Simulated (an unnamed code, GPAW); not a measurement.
# Screening of a field by BaS (001), 8 units

Aim: the dipole that a field along the normal induces in BaS (001), 8 units.

Calculated with GPAW 26.7.0 and the unnamed code; unnamed-code plane waves; layer without images along its normal, relaxation of atoms and in-plane cell, in the first sound run; inputs show where later runs differ.

Most raw output is cut from this account.

## Step 1: Set-up

The cell holds 16 atoms: 8 Ba and 8 S. Cell: a = 4.518 Å, b = 4.518 Å, c = 40.365 Å, α = 90.0°, β = 90.0°, γ = 90.0°. It derives from BaS (rocksalt BaS). Vacuum lies along c.

## Step 2: Relaxation

The atoms are relaxed first, since the surface dipole, and with it the work function, follows the positions of the outer layers.

input.yaml reads:

```yaml
crystal:
  lattice:
    - [4.51841233, 0.0, 0.0]
    - [0.0, 4.51841233, 0.0]
    - [0.0, 0.0, 40.365]
  atoms:
    - { symbol: Ba, position: [0.5, 0.5, 0.2229654404] }
    - { symbol: S, position: [0.0, 0.0, 0.2229654404] }
    - { symbol: Ba, position: [0.0, 0.0, 0.3021181717] }
    - { symbol: S, position: [0.5, 0.5, 0.3021181717] }
    - { symbol: Ba, position: [0.5, 0.5, 0.381270903] }
    - { symbol: S, position: [0.0, 0.0, 0.381270903] }
    - { symbol: Ba, position: [0.0, 0.0, 0.4604236343] }
    - { symbol: S, position: [0.5, 0.5, 0.4604236343] }
    - { symbol: Ba, position: [0.5, 0.5, 0.5395763657] }
    - { symbol: S, position: [0.0, 0.0, 0.5395763657] }
    - { symbol: Ba, position: [0.0, 0.0, 0.618729097] }
    - { symbol: S, position: [0.5, 0.5, 0.618729097] }
    - { symbol: Ba, position: [0.5, 0.5, 0.6978818283] }
    - { symbol: S, position: [0.0, 0.0, 0.6978818283] }
    - { symbol: Ba, position: [0.0, 0.0, 0.7770345596] }
    - { symbol: S, position: [0.5, 0.5, 0.7770345596] }
  periodic: [true, true, false]
kpoints:
  mp_grid: { grid: [6, 6, 1] }
hamiltonian:
  xc: pbe
scf:
  occupations: { method: fermi_dirac, width: 0.05 }
relax:
  f_tol: 0.01
  max_steps: 90
  cell: {}
```

Launch:

```bash
$ dft run input.yaml --threads 4 --pin off --max-ram 8192MiB --backend cpu --events-out ev --progress --plain --runs-dir out
```

Wall time 3.4 min (4 threads of Arm Neoverse N1, shared host); peak memory 3.3 GiB.

The steps of the relaxation:

```
step  energy less that of the first step (eV)  largest force component (eV/Å)  volume (Å³)
   1                                   0.0000                          0.1418      1399.11
   2                                  -0.0133                          0.0629      1401.21
   3                                  -0.0147                          0.0118      1400.85
   4                                  -0.0148                          0.0016      1400.27
  5*                                  -0.0148                          0.0016      1400.27
```

Relaxation steps marked * repeat the geometry before them on a plane-wave basis chosen anew for their cell, so energy and pressure can jump there.

Forces are held to the 16 operations that the run works with; a distortion that breaks them can't arise in this run.

```csv
cell as run,before,after,change
a (Å),4.518,4.520,+0.0 %
b (Å),4.518,4.520,+0.0 %
```

The atoms that moved most (Å, along periodic axes as changes of fractional coordinates times the final cell, across vacuum about the mean position):

```csv
atom,dx,dy,dz,length
S4,0.000,0.000,-0.083,0.083
S14,0.000,0.000,0.083,0.083
Ba13,0.000,0.000,0.072,0.072
Ba3,0.000,0.000,-0.072,0.072
Ba11,0.000,0.000,0.040,0.040
Ba5,0.000,0.000,-0.040,0.040
S2,0.000,0.000,-0.034,0.034
S16,0.000,0.000,0.034,0.034
```

Numbers from this step:

* free energy: -54846.1260 eV
* gap by band count: 2.076 eV
* symmetry operations: 16

The relaxation lowered the energy of the cell by 0.0148 eV.

## Step 3: The slab's potential

The work function is the vacuum plateau of the electrostatic potential less the Fermi level; a dipole layer lets the two faces have plateaus of their own.

This step: GPAW, PAW setups; slab in vacuum (GPAW 26.7.0).

The cell differs from the one that the last finished run ended in (c 68.530 → 40.433 Å).

run.py reads:

```python
import json
import numpy as np
from ase import Atoms
from gpaw import GPAW, PW

slab = Atoms(
    ['Ba', 'S', 'Ba', 'S', 'Ba', 'S', 'Ba', 'S', 'Ba', 'S', 'Ba', 'S', 'Ba', 'S', 'Ba', 'S'],
    positions=[
        [2.26014, 2.26014, 9.00558],
        [0.00000, 0.00000, 9.00000],
        [-0.00000, -0.00000, 12.15719],
        [2.26014, 2.26014, 12.14635],
        [2.26014, 2.26014, 15.38451],
        [-0.00000, -0.00000, 15.39083],
        [-0.00000, -0.00000, 18.60685],
        [2.26014, 2.26014, 18.60358],
        [2.26014, 2.26014, 21.82633],
        [-0.00000, -0.00000, 21.82960],
        [0.00000, 0.00000, 25.04867],
        [2.26014, 2.26014, 25.04235],
        [2.26014, 2.26014, 28.27600],
        [0.00000, -0.00000, 28.28683],
        [0.00000, 0.00000, 31.42760],
        [2.26014, 2.26014, 31.43318]],
    cell=[[4.52028, -0.0, 0.0], [-0.0, 4.52028, 0.0], [0.0, 0.0, 40.4332]],
    pbc=[True, True, False])

slab.calc = GPAW(mode=PW(400), xc='PBE', kpts={'size': (6, 6, 1), 'gamma': True},
                 occupations={'name': 'fermi-dirac', 'width': 0.05}, nbands='160%',
                 convergence={'density': 1e-05}, maxiter=200,
                 poissonsolver={'dipolelayer': 'xy'},
                 symmetry={'tolerance': 1e-3}, txt='slab.txt')
result = {}
energy = slab.get_potential_energy()
fermi = slab.calc.get_fermi_level()
v = slab.calc.get_electrostatic_potential().mean((0, 1)) - fermi
n = slab.calc.get_pseudo_density().mean((0, 1))
L = slab.cell[2, 2]
z = np.arange(len(v)) * L / len(v)
low, high = slab.positions[:, 2].min(), slab.positions[:, 2].max()
below, above = np.interp([low - 6.8, high + 6.8], z, v)
slopes = [np.interp(x, z, np.gradient(v, z)) for x in (low - 6.8, high + 6.8)]
eps = np.array([[slab.calc.get_eigenvalues(k, s) for k in range(len(slab.calc.get_ibz_k_points()))]
                for s in range(slab.calc.get_number_of_spins())]) - fermi
top, bottom = eps[eps < 0].max(), eps[eps > 0].min()
dipole = slab.get_dipole_moment()[2]
print(f'energy {energy:.4f} eV, Fermi level {fermi:.4f} eV, dipole {dipole:.5f} e A')
print(f'potential 6.8 A off the faces, from the Fermi level: lower {below:.4f} eV, upper {above:.4f} eV')
print(f'slope of the potential there: lower {slopes[0]:.5f}, upper {slopes[1]:.5f} eV/A')
print(f'nearest levels on the mesh: {top:.4f} and {bottom:.4f} eV')
print('magnetic moment', round(slab.get_magnetic_moment(), 3))
result.update(energy=energy, fermi=fermi, dipole=dipole, below=below, above=above, slopes=slopes, edges=[top, bottom],
              z=z.tolist(), v=v.tolist(), n=n.tolist(), positions=slab.positions.tolist(),
              forces=slab.get_forces(apply_constraint=False).tolist(), moments=slab.get_magnetic_moments().tolist())
json.dump(result, open('result.json', 'w'))
```

Launch:

```bash
$ OMP_NUM_THREADS=1 OPENBLAS_NUM_THREADS=1 python run.py
```

This step gave:

```yaml
dipole_along_the_normal: 2.27e-5 e·Å
levels_nearest_the_fermi_level_on_the_mesh: -1.026, 0.9805 eV from the Fermi level
upper_work_function: 3.163 eV
lower_work_function: 3.163 eV
upper_ionisation_energy: 4.189 eV
```

Table of electrostatic potential energy of an electron (without an applied field's), less the Fermi level, planar mean by z:

z (Å), electrostatic potential energy of an electron (without an applied field's), less the Fermi level, planar mean (eV) and a bar from the least value:
```
        0        3.2 ##############################
        1        3.2 ##############################
        2        3.2 ##############################
        3        3.2 ##############################
        4        3.2 ##############################
        5        3.2 ##############################
        6        3.1 ##############################
        7        2.9 ##############################
        8        0.0 ##########################
        9      -22.7 
       10        0.0 ##########################
       11        1.1 ############################
       12      -20.8 ##
       13       -1.8 ########################
       14        1.8 ############################
       15      -13.1 ###########
       16       -6.2 ###################
       17        2.1 #############################
       18       -6.3 ###################
       19      -12.8 ###########
       20        1.9 #############################
       21       -2.2 ########################
       22      -20.0 ###
       23        1.1 ############################
       24        0.3 ###########################
       25      -21.9 #
       26       -0.5 ##########################
       27        1.5 ############################
       28      -16.9 #######
       29       -3.7 ######################
       30        2.0 #############################
       31      -11.5 #############
       32       -7.2 ##################
       33        2.5 #############################
       34        3.1 ##############################
       35        3.2 ##############################
       36        3.2 ##############################
       37        3.2 ##############################
       38        3.2 ##############################
       39        3.2 ##############################
       40        3.2 ##############################
```

The pseudo valence density, planar mean oscillates, so the rows of the table below give means over windows of 1 Å about each position, cut where the curve ends. Its first 14 maxima inside the range that stand out by 2 % of the span (Å: e/Å³): 8.6: 0.423, 9.4: 0.433, 11.8: 0.436, 12.4: 0.428, 15.0: 0.431, 15.8: 0.425, 18.2: 0.430, 19.0: 0.427, 21.4: 0.427, 22.2: 0.430, 24.6: 0.425, 25.5: 0.431, 28.0: 0.428, 28.7: 0.436. Its first 14 minima: 9.0: 0.373, 10.5: 0.0569, 12.2: 0.375, 13.7: 0.0487, 15.4: 0.373, 16.9: 0.0509, 18.6: 0.373, 20.1: 0.0509, 21.8: 0.373, 23.5: 0.0509, 25.0: 0.373, 26.7: 0.0487, 28.2: 0.375, 30.0: 0.0569.

Pseudo valence density, planar mean against z; means over each step:

| z (Å) | pseudo valence density, planar mean (e/Å³) |
| --- | --- |
| 4 | 7.3e-6 |
| 5 | 7.9e-5 |
| 6 | 8.5e-4 |
| 7 | 0.0109 |
| 8 | 0.175 |
| 9 | 0.406 |
| 10 | 0.186 |
| 11 | 0.138 |
| 12 | 0.399 |
| 13 | 0.236 |
| 14 | 0.0855 |
| 15 | 0.365 |
| 16 | 0.312 |
| 17 | 0.0714 |
| 18 | 0.314 |
| 19 | 0.364 |
| 20 | 0.0849 |
| 21 | 0.243 |
| 22 | 0.398 |
| 23 | 0.130 |
| 24 | 0.168 |
| 25 | 0.405 |
| 26 | 0.198 |
| 27 | 0.105 |
| 28 | 0.382 |
| 29 | 0.280 |
| 30 | 0.0875 |
| 31 | 0.357 |
| 32 | 0.322 |
| 33 | 0.0386 |
| 34 | 0.00247 |
| 35 | 2.2e-4 |
| 36 | 2.0e-5 |

The layer is gapped, so the Fermi level lies somewhere inside the gap, set by smearing and numerics, and these work functions are no property of the material; the band edges below the vacuum level are. The potential is flat to 6.2e-6 eV/Å where it is read, so the vacuum is wide enough. The geometry is the other program's minimum; here the largest force on a free atom is 0.031 eV/Å.

## Step 4: Field on

A uniform field along the normal polarises the slab; the atoms stay fixed, so this is the electronic response alone.

Edit run.py of step 3 so:

```diff
@@ -4,2 +4,3 @@
 from gpaw import GPAW, PW
+from gpaw.external import ConstantElectricField
 
@@ -31,2 +32,3 @@
                  poissonsolver={'dipolelayer': 'xy'},
+                 external=ConstantElectricField(-0.2, [0, 0, 1]),
                  symmetry={'tolerance': 1e-3}, txt='slab.txt')
```

Numbers from this step:

```yaml
dipole_along_the_normal: -0.4727 e·Å
levels_nearest_the_fermi_level_on_the_mesh: -0.6876, 0.6526 eV from the Fermi level
potential_below_the_slab_the_applied_field_s_own_ramp_left_out: 0.9673 eV from the Fermi level
potential_above_the_slab_the_applied_field_s_own_ramp_left_out: 5.154 eV from the Fermi level
```

The electrostatic potential energy of an electron (without an applied field's), less the Fermi level, planar mean oscillates, so the rows of the table below give means over windows of 3.21 Å about each position, cut where the curve ends. Its maxima inside the range that stand out by 2 % of the span (Å: eV): 10.5: 0.417, 13.8: 0.957, 17.0: 1.50, 20.2: 1.99, 23.4: 2.52, 26.7: 2.98, 29.8: 3.54, 38.4: 5.15. Its minima: 9.0: -24.9, 12.1: -24.0, 15.4: -23.9, 18.6: -23.4, 21.8: -22.9, 25.1: -21.6, 28.2: -21.7, 31.4: -21.3.

The electrostatic potential energy of an electron (without an applied field's), less the Fermi level, planar mean by z; means over each step:

```csv
z (Å),"electrostatic potential energy of an electron (without an applied field's), less the Fermi level, planar mean (eV)"
1.60,1.09
4.81,0.961
8.02,-7.06
11.23,-7.63
14.44,-6.99
17.65,-6.49
20.86,-5.95
24.07,-5.52
27.28,-4.95
30.49,-4.56
33.70,4.21
36.91,5.15
40.12,5.04
```

Force by atom:

```csv
atom,x (eV/Å),y (eV/Å),z (eV/Å),size
Ba1,0.000,0.000,-0.132,0.132
S2,0.000,0.000,0.073,0.073
Ba3,0.000,0.000,-0.098,0.098
S4,0.000,0.000,0.109,0.109
Ba5,0.000,0.000,-0.109,0.109
S6,0.000,0.000,0.108,0.108
Ba7,0.000,0.000,-0.108,0.108
S8,0.000,0.000,0.107,0.107
Ba9,0.000,0.000,-0.107,0.107
S10,0.000,0.000,0.108,0.108
Ba11,0.000,0.000,-0.106,0.106
S12,0.000,0.000,0.107,0.107
Ba13,0.000,0.000,-0.110,0.110
S14,0.000,0.000,0.101,0.101
Ba15,0.000,0.000,-0.077,0.077
S16,0.000,0.000,0.135,0.135
```

The dipole is now -0.473 e Å, against 2.3e-5 in the run without a field.

## Step 5: In a field

Edit run.py of step 4 so:

```diff
@@ -32,3 +32,3 @@
                  poissonsolver={'dipolelayer': 'xy'},
-                 external=ConstantElectricField(-0.2, [0, 0, 1]),
+                 external=ConstantElectricField(-0.1, [0, 0, 1]),
                  symmetry={'tolerance': 1e-3}, txt='slab.txt')
```

This step gave:

* dipole along the normal: -0.2363 e·Å
* levels nearest the Fermi level on the mesh: -0.8687, 0.8391 eV from the Fermi level
* potential below the slab, the applied field's own ramp left out: 2.052 eV from the Fermi level
* potential above the slab, the applied field's own ramp left out: 4.144 eV from the Fermi level

Electrostatic potential energy of an electron (without an applied field's), less the Fermi level, planar mean against z:

z (Å), electrostatic potential energy of an electron (without an applied field's), less the Fermi level, planar mean (eV) and a bar from the least value:
```
        0        3.1 #############################
        1        2.1 ############################
        2        2.1 ############################
        3        2.1 ############################
        4        2.1 ############################
        5        2.1 ############################
        6        2.0 ############################
        7        1.8 ############################
        8       -1.1 ########################
        9      -23.7 
       10       -0.9 #########################
       11        0.3 ##########################
       12      -21.5 ##
       13       -2.4 #######################
       14        1.3 ###########################
       15      -13.6 ###########
       16       -6.6 ##################
       17        1.8 ###########################
       18       -6.6 ##################
       19      -13.0 ############
       20        1.8 ###########################
       21       -2.2 #######################
       22      -19.9 ####
       23        1.2 ###########################
       24        0.5 ##########################
       25      -21.6 ##
       26       -0.1 #########################
       27        2.0 ############################
       28      -16.3 ########
       29       -3.1 ######################
       30        2.7 ############################
       31      -10.7 ##############
       32       -6.3 ###################
       33        3.4 #############################
       34        4.1 ##############################
       35        4.1 ##############################
       36        4.1 ##############################
       37        4.1 ##############################
       38        4.1 ##############################
       39        4.1 ##############################
       40        4.1 ##############################
```

Force by atom:

```csv
atom,x (eV/Å),y (eV/Å),z (eV/Å),size
Ba1,0.0000,0.0000,-0.0783,0.0783
S2,0.0000,0.0000,0.0204,0.0204
Ba3,0.0000,0.0000,-0.0462,0.0462
S4,0.0000,0.0000,0.0554,0.0554
Ba5,0.0000,0.0000,-0.0556,0.0556
S6,0.0000,0.0000,0.0537,0.0537
Ba7,0.0000,0.0000,-0.0544,0.0544
S8,0.0000,0.0000,0.0528,0.0528
Ba9,0.0000,0.0000,-0.0531,0.0531
S10,0.0000,0.0000,0.0542,0.0542
Ba11,0.0000,0.0000,-0.0526,0.0526
S12,0.0000,0.0000,0.0531,0.0531
Ba13,0.0000,0.0000,-0.0583,0.0583
S14,0.0000,0.0000,0.0495,0.0495
Ba15,0.0000,0.0000,-0.0267,0.0267
S16,0.0000,0.0000,0.0837,0.0837
```

The dipole is now -0.236 e Å, against 2.3e-5 in the run without a field.

(Part 1 of 2 ends here.)

[Logs are printed without paths, hosts, clocks, repeated set-up lines and the standing remarks that a program may print on its own settings, such as how far it seeks lower states.]

[Hosts, paths, dates, database ids (printed as entryN), source tags and the programs' standing remarks are cut or masked in the printed files.]
